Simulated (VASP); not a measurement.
# TiO₂: convergence, self-consistent run

TiO₂, P4_2/mnm (no. 136), 6 atoms in the cell. RevPBE; PAW potentials Ti_sv, O (PBE set). VASP 6.6.1.

Wanted: energy within 0.2 meV/atom; levels at the zone centre within 0.003 eV.

What the run is for: comparing ways to start.

Levels at the zone centre: counted from the valence top at that point.

POSCAR:
```
TiO2
1.0
    4.5998373239      0.0000000000      0.0000000000
    0.0000000000      4.5998373239      0.0000000000
    0.0000000000      0.0000000000      2.9592135600
Ti O
2 4
Direct
    0.0000000000      0.0000000000      0.5000000000
    0.5000000000      0.5000000000      0.0000000000
    0.3043213200      0.3043213200      0.5000000000
    0.1956786800      0.8043213200      0.0000000000
    0.8043213200      0.1956786800      0.0000000000
    0.6956786800      0.6956786800      0.5000000000
```

## How the run starts

| How the run starts | Energy less reference (meV/atom) | Levels at the zone centre, largest deviation (eV) | Time (s) |
|---|---|---|---|
| from scratch: 15 SCF iterations | 0.00 | 0.0000 | 32 |
| density of a coarse mesh (ICHARG 1): 15 + 12 SCF iterations (time of both runs) | 0.00 | 0.0007 | 36 |
| orbitals of a lower cutoff (ISTART 1): 15 + 7 SCF iterations (time of both runs) | 0.00 | 0.0010 | 38 |
| orbitals of a loose run: 11 + 7 SCF iterations (time of both runs) | 0.00 | 0.0015 | 34 |

Chosen: from scratch: 15 SCF iterations; no other choice that stays within half of the tolerance saves 30 % of the time.

The chosen settings are those of the reference run.

Values of the reference run: Levels at the zone centre: -0.4534, 0, 1.866 eV from the valence top at Gamma.

## The input

INCAR:
```
GGA = RE
ISMEAR = 0
SIGMA = 0.03
LWAVE = F
LCHARG = F
ISIF = 2
PREC = Accurate
LASPH = T
LREAL = F
ALGO = Normal
EDIFF = 1E-6
NELM = 120
GGA_COMPAT = F
ENCUT = 520
EFERMI = MIDGAP
```

KPOINTS:
```
k-points
0
Gamma
  5 5 8
```

Commands:
```
cat potpaw_PBE.64/Ti_sv/POTCAR potpaw_PBE.64/O/POTCAR > POTCAR
mpirun -np 1 vasp_std > vasp.out
```

The chosen input took VASP 6.6.1 32 s on 1 core (AMD EPYC 9R45 (Zen 5)), a shared host.

## An input that fails: restart asked without its files

VASP's message: ERROR: charge density could not be read from file CHGCAR for ICHARG>10.

Changes against the starting input:
```
- NELM = 120
+ NELM = 60
+ ICHARG = 11
```
